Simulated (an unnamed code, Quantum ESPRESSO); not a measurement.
# Ni(111), 4 layers, one monolayer of N on fcc sites against a metal electrode, part 5 of 7

How does the Fermi level of Ni(111), 4 layers, one monolayer of N on fcc sites move as charge is added against a counter-electrode?

Quantum ESPRESSO 7.5; plane-wave DFT, PBE, GBRV ultrasoft pseudopotentials; geometry by the unnamed code with PAW datasets.

So far. Step 8 (Self-consistent run: charge 0.0322 e): The electrode's potential over the Fermi level goes from 10.361 to 13.235 eV, the far face's from 5.070 to 5.067 eV. Step 8 (Self-consistent run: charge 0.0322 e): Gauss's law asks for a slope of 180.95 q/A = 1.086 eV/Å in the gap; the run gives 1.082.

### 10. SCF with pw.x: constant Fermi level -3.5 eV

GC-SCF turns the question round: the Fermi level is set (gcscf_mu, against the electrode) and the charge is found.

mu0.in reads:

```
&control
  prefix = 'mu0'
  outdir = './out'
  pseudo_dir = './pseudo'
  calculation = 'scf'
  tprnfor = .true.
/
&system
  ibrav = 0
  nat = 5
  ntyp = 2
  ecutwfc = 40
  ecutrho = 200
  occupations = 'smearing'
  smearing = 'mv'
  degauss = 0.02
  assume_isolated = 'esm'
  esm_bc = 'bc3'
  lgcscf = .true.
  gcscf_mu = -3.5
  nspin = 2
  starting_magnetization(1) = 0.12
  gcscf_conv_thr = 0.001
/
&electrons
  conv_thr = 1e-09
  mixing_beta = 0.2
  electron_maxstep = 160
  mixing_mode = 'TF'
  diagonalization = 'rmm-davidson'
  diago_rmm_conv = .false.
  diago_full_acc = .true.
/
ATOMIC_SPECIES
  Ni  58.6934  ni_pbe_v1.4.uspp.F.UPF
  N   14.0070  n_pbe_v1.2.uspp.F.UPF
CELL_PARAMETERS angstrom
  2.48901586975992 0.00000000000000 0.00000000000000
  1.24450793487996 2.15555097363471 0.00000000000000
  0.00000000000000 0.00000000000000 24.09681884260000
ATOMIC_POSITIONS crystal
  Ni  -0.000000000000 -0.000000000000 -0.054347409193
  Ni  0.333333333333 0.333333333333 0.029990401607
  Ni  0.666666666667 0.666666666667 0.114009352321
  Ni  -0.000000000000 -0.000000000000 0.202958749401
  N   0.333333333333 0.333333333333 0.248638615455
K_POINTS automatic
  12 12 1 0 0 0
```

Command:

```console
$ OMP_NUM_THREADS=1 mpirun -n 4 pw.x -nk 4 -in mu0.in > mu0.out
```

What it wrote:

```text
[banner, memory and clock lines left out]
Program PWSCF v.7.5 starts

          URL

     Message from routine iosys:
     eigenvalues have to be converged: diago_rmm_conv=.TRUE.
     Message from routine setup:
     using ibrav=0 with symmetry is DISCOURAGED, use correct ibrav instead

     G-vector sticks info

     bravais-lattice index     =            0
     lattice parameter (alat)  =       4.7036  a.u.
     unit-cell volume          =     872.4535 (a.u.)^3
     number of atoms/cell      =            5
     number of atomic types    =            2
     number of electrons       =        77.00
     number of Kohn-Sham states=           47
     kinetic-energy cutoff     =      40.0000  Ry
     charge density cutoff     =     200.0000  Ry
     scf convergence threshold =      1.0E-09
     mixing beta               =       0.2000
     number of iterations used =            8  TF        mixing
     Exchange-correlation= SLA  PW   PBE  PBE
                           (   1   4   3   4   0   0   0)

     Effective Screening Medium Method
     Boundary Conditions: Vacuum-Slab-Metal
     total charge in unit cell        =   0.0000
     grid points for fit at edges     =        4

     >>>>> Grand-Canonical SCF is activated <<<<<
     Initial Total Charge  =     0.000000 e
     Target Fermi Energy   =    -3.500000 eV
     Thr. of Fermi Energy  =     0.001000 eV
     Wave-shift of Kerker  =     0.400000 bohr^-1
     Wave-shift of Hartree =     1.500000 bohr^-1
     Mixing Rate of Fermi  =     0.050000

     celldm(1)=   4.703558  celldm(2)=   0.000000  celldm(3)=   0.000000
     celldm(4)=   0.000000  celldm(5)=   0.000000  celldm(6)=   0.000000

     crystal axes: (cart. coord. in units of alat)
               a(1) = (   1.000000   0.000000   0.000000 )
               a(2) = (   0.500000   0.866025   0.000000 )
               a(3) = (   0.000000   0.000000   9.681264 )

     reciprocal axes: (cart. coord. in units 2 pi/alat)
               b(1) = (  1.000000 -0.577350  0.000000 )
               b(2) = (  0.000000  1.154701  0.000000 )
               b(3) = (  0.000000  0.000000  0.103292 )

     PseudoPot. # 1 for Ni read from file:
     ./pseudo/ni_pbe_v1.4.uspp.F.UPF
     Pseudo is Ultrasoft + core correction, Zval = 18.0
     Generated by new atomic code, or converted to UPF format
     Using radial grid of  865 points,  6 beta functions with:
                l(1) =   0
                l(2) =   0
                l(3) =   1
                l(4) =   1
                l(5) =   2
                l(6) =   2
     Q(r) pseudized with 10 coefficients,  rinner =    0.980   0.980   0.980
                                                       0.980   0.980

     PseudoPot. # 2 for N  read from file:
     ./pseudo/n_pbe_v1.2.uspp.F.UPF
[...]
k(    8) = (   0.0833333   0.1443376   0.0000000), wk =   0.0416667
        k(    9) = (   0.0833333   0.2405626   0.0000000), wk =   0.0833333
        k(   10) = (   0.0833333   0.3367877   0.0000000), wk =   0.0833333
        k(   11) = (   0.0833333   0.4330127   0.0000000), wk =   0.0833333
        k(   12) = (   0.0833333  -0.6254628   0.0000000), wk =   0.0833333
        k(   13) = (   0.1666667   0.2886751   0.0000000), wk =   0.0416667
        k(   14) = (   0.1666667   0.3849002   0.0000000), wk =   0.0833333
        k(   15) = (   0.1666667  -0.6735753   0.0000000), wk =   0.0833333
        k(   16) = (   0.1666667  -0.5773503   0.0000000), wk =   0.0416667
        k(   17) = (   0.2500000  -0.7216878   0.0000000), wk =   0.0416667
        k(   18) = (   0.2500000  -0.6254628   0.0000000), wk =   0.0833333
        k(   19) = (   0.3333333  -0.5773503   0.0000000), wk =   0.0138889

     Dense  grid:    41797 G-vectors     FFT dimensions: (  24,  24, 216)

     Smooth grid:    29967 G-vectors     FFT dimensions: (  20,  20, 192)

     Check: negative core charge=   -0.000013
     Generating pointlists ...
     new r_m :   0.3000 (alat units)  1.4110 (a.u.) for type    1
     new r_m :   0.3000 (alat units)  1.4110 (a.u.) for type    2

     Initial potential from superposition of free atoms

     starting charge      69.0000, renormalised to      77.0000

     negative rho (up, down):  1.038E-03 8.091E-04
     Starting wfcs are   56 randomized atomic wfcs

     Self-consistent Calculation

     iteration #  1     ecut=    40.00 Ry     beta= 0.20
     Davidson diagonalization with overlap
     c_bands:  2 eigenvalues not converged
     c_bands:  1 eigenvalues not converged
     c_bands:  2 eigenvalues not converged
     c_bands:  1 eigenvalues not converged
     ethr =  1.00E-05,  avg # of iterations =171.0

     negative rho (up, down):  3.937E-02 3.950E-02

     total energy              =    -907.05642220 Ry
     estimated scf accuracy    <     129.02356651 Ry

     total charge of GC-SCF    =      -0.17883183 e
     the Fermi energy          =     -54.53926570 eV
                        (error :      51.03926570 eV)

     total magnetization       =     0.70 Bohr mag/cell
     absolute magnetization    =     0.93 Bohr mag/cell

     iteration #  2     ecut=    40.00 Ry     beta= 0.20
     Davidson diagonalization with overlap
     c_bands:  1 eigenvalues not converged
     c_bands:  1 eigenvalues not converged
     c_bands:  1 eigenvalues not converged
     ethr =  1.00E-05,  avg # of iterations =167.1

     negative rho (up, down):  5.850E-02 5.874E-02

     total energy              =   -1298.50009836 Ry
     estimated scf accuracy    <     133.33040808 Ry

     total charge of GC-SCF    =      -0.11145159 e
     the Fermi energy          =      48.06927541 eV
                        (error :      51.56927541 eV)

     total magnetization       =     0.65 Bohr mag/cell
     absolute magnetization    =     0.96 Bohr mag/cell

     iteration #  3     ecut=    40.00 Ry     beta= 0.20
     RMM-DIIS diagonalization

 %%%%%%%%%%%%%%%%%%%%%%%%%%%%%%%%%%%%%%%%%%%%%%%%%%%%%%%%%%%%%%%%%%%%%%%%%%%%%%
     Error in routine c_bands (1):
     too many bands are not converged
 %%%%%%%%%%%%%%%%%%%%%%%%%%%%%%%%%%%%%%%%%%%%%%%%%%%%%%%%%%%%%%%%%%%%%%%%%%%%%%

     stopping ...
[the rest left out]
```

The program stopped the run after its cycles had begun.

The message: “c_bands (1): too many bands are not converged”. The eigensolver gave up; a looser start, smaller mixing or the cg solver usually get past it.

### 11. SCF with pw.x: constant Fermi level -4.0 eV

mu1.in, as its differences from the input of step 10:

```diff
@@ -1,3 +1,3 @@
 &control
-  prefix = 'mu0'
+  prefix = 'mu1'
   outdir = './out'
@@ -19,3 +19,3 @@
   lgcscf = .true.
-  gcscf_mu = -3.5
+  gcscf_mu = -4.0
   nspin = 2
```

Command:

```console
$ OMP_NUM_THREADS=1 mpirun -n 4 pw.x -nk 4 -in mu1.in > mu1.out
```

What it wrote:

```text
[banner, memory and clock lines left out]
Program PWSCF v.7.5 starts

          URL

     Message from routine iosys:
     eigenvalues have to be converged: diago_rmm_conv=.TRUE.
     Message from routine setup:
     using ibrav=0 with symmetry is DISCOURAGED, use correct ibrav instead

     G-vector sticks info

     bravais-lattice index     =            0
     lattice parameter (alat)  =       4.7036  a.u.
     unit-cell volume          =     872.4535 (a.u.)^3
     number of atoms/cell      =            5
     number of atomic types    =            2
     number of electrons       =        77.00
     number of Kohn-Sham states=           47
     kinetic-energy cutoff     =      40.0000  Ry
     charge density cutoff     =     200.0000  Ry
     scf convergence threshold =      1.0E-09
     mixing beta               =       0.2000
     number of iterations used =            8  TF        mixing
     Exchange-correlation= SLA  PW   PBE  PBE
                           (   1   4   3   4   0   0   0)

     Effective Screening Medium Method
     Boundary Conditions: Vacuum-Slab-Metal
     total charge in unit cell        =   0.0000
     grid points for fit at edges     =        4

     >>>>> Grand-Canonical SCF is activated <<<<<
     Initial Total Charge  =     0.000000 e
     Target Fermi Energy   =    -4.000000 eV
     Thr. of Fermi Energy  =     0.001000 eV
     Wave-shift of Kerker  =     0.400000 bohr^-1
     Wave-shift of Hartree =     1.500000 bohr^-1
     Mixing Rate of Fermi  =     0.050000

     celldm(1)=   4.703558  celldm(2)=   0.000000  celldm(3)=   0.000000
     celldm(4)=   0.000000  celldm(5)=   0.000000  celldm(6)=   0.000000

     crystal axes: (cart. coord. in units of alat)
               a(1) = (   1.000000   0.000000   0.000000 )
               a(2) = (   0.500000   0.866025   0.000000 )
               a(3) = (   0.000000   0.000000   9.681264 )

     reciprocal axes: (cart. coord. in units 2 pi/alat)
               b(1) = (  1.000000 -0.577350  0.000000 )
               b(2) = (  0.000000  1.154701  0.000000 )
               b(3) = (  0.000000  0.000000  0.103292 )

     PseudoPot. # 1 for Ni read from file:
     ./pseudo/ni_pbe_v1.4.uspp.F.UPF
     Pseudo is Ultrasoft + core correction, Zval = 18.0
     Generated by new atomic code, or converted to UPF format
     Using radial grid of  865 points,  6 beta functions with:
                l(1) =   0
                l(2) =   0
                l(3) =   1
                l(4) =   1
                l(5) =   2
                l(6) =   2
     Q(r) pseudized with 10 coefficients,  rinner =    0.980   0.980   0.980
                                                       0.980   0.980

     PseudoPot. # 2 for N  read from file:
     ./pseudo/n_pbe_v1.2.uspp.F.UPF
[...]
k(    8) = (   0.0833333   0.1443376   0.0000000), wk =   0.0416667
        k(    9) = (   0.0833333   0.2405626   0.0000000), wk =   0.0833333
        k(   10) = (   0.0833333   0.3367877   0.0000000), wk =   0.0833333
        k(   11) = (   0.0833333   0.4330127   0.0000000), wk =   0.0833333
        k(   12) = (   0.0833333  -0.6254628   0.0000000), wk =   0.0833333
        k(   13) = (   0.1666667   0.2886751   0.0000000), wk =   0.0416667
        k(   14) = (   0.1666667   0.3849002   0.0000000), wk =   0.0833333
        k(   15) = (   0.1666667  -0.6735753   0.0000000), wk =   0.0833333
        k(   16) = (   0.1666667  -0.5773503   0.0000000), wk =   0.0416667
        k(   17) = (   0.2500000  -0.7216878   0.0000000), wk =   0.0416667
        k(   18) = (   0.2500000  -0.6254628   0.0000000), wk =   0.0833333
        k(   19) = (   0.3333333  -0.5773503   0.0000000), wk =   0.0138889

     Dense  grid:    41797 G-vectors     FFT dimensions: (  24,  24, 216)

     Smooth grid:    29967 G-vectors     FFT dimensions: (  20,  20, 192)

     Check: negative core charge=   -0.000013
     Generating pointlists ...
     new r_m :   0.3000 (alat units)  1.4110 (a.u.) for type    1
     new r_m :   0.3000 (alat units)  1.4110 (a.u.) for type    2

     Initial potential from superposition of free atoms

     starting charge      69.0000, renormalised to      77.0000

     negative rho (up, down):  1.038E-03 8.091E-04
     Starting wfcs are   56 randomized atomic wfcs

     Self-consistent Calculation

     iteration #  1     ecut=    40.00 Ry     beta= 0.20
     Davidson diagonalization with overlap
     c_bands:  2 eigenvalues not converged
     c_bands:  1 eigenvalues not converged
     c_bands:  2 eigenvalues not converged
     c_bands:  1 eigenvalues not converged
     ethr =  1.00E-05,  avg # of iterations =171.0

     negative rho (up, down):  3.933E-02 3.945E-02

     total energy              =    -908.57767660 Ry
     estimated scf accuracy    <     128.99414026 Ry

     total charge of GC-SCF    =      -0.17777233 e
     the Fermi energy          =     -54.56426570 eV
                        (error :      50.56426570 eV)

     total magnetization       =     0.68 Bohr mag/cell
     absolute magnetization    =     0.92 Bohr mag/cell

     iteration #  2     ecut=    40.00 Ry     beta= 0.20
     Davidson diagonalization with overlap
     c_bands:  1 eigenvalues not converged
     c_bands:  1 eigenvalues not converged
     c_bands:  1 eigenvalues not converged
     ethr =  1.00E-05,  avg # of iterations =163.1

     negative rho (up, down):  5.841E-02 5.865E-02

     total energy              =   -1298.17553364 Ry
     estimated scf accuracy    <     132.91404850 Ry

     total charge of GC-SCF    =      -0.10903260 e
     the Fermi energy          =      47.78931061 eV
                        (error :      51.78931061 eV)

     total magnetization       =     0.71 Bohr mag/cell
     absolute magnetization    =     1.00 Bohr mag/cell

     iteration #  3     ecut=    40.00 Ry     beta= 0.20
     RMM-DIIS diagonalization

 %%%%%%%%%%%%%%%%%%%%%%%%%%%%%%%%%%%%%%%%%%%%%%%%%%%%%%%%%%%%%%%%%%%%%%%%%%%%%%
     Error in routine c_bands (1):
     too many bands are not converged
 %%%%%%%%%%%%%%%%%%%%%%%%%%%%%%%%%%%%%%%%%%%%%%%%%%%%%%%%%%%%%%%%%%%%%%%%%%%%%%

     stopping ...
[the rest left out]
```

The program stopped the run after its cycles had begun.

The message: “c_bands (1): too many bands are not converged”. The eigensolver gave up; a looser start, smaller mixing or the cg solver usually get past it.

[end of part 5 of 7]

[Logs are printed without paths, hosts, clocks, repeated set-up lines and the standing remarks that a program may print on its own settings, such as how far it seeks lower states.]

[Hosts, paths, dates, database ids (printed as entryN), source tags and the programs' standing remarks are cut or masked in the printed files.]

[Maps of the electrostatic potential energy from the unnamed code leave out the sawtooth potential of an applied field or a dipole correction, so their vacuum need not be flat; planar profiles and work functions include it.]
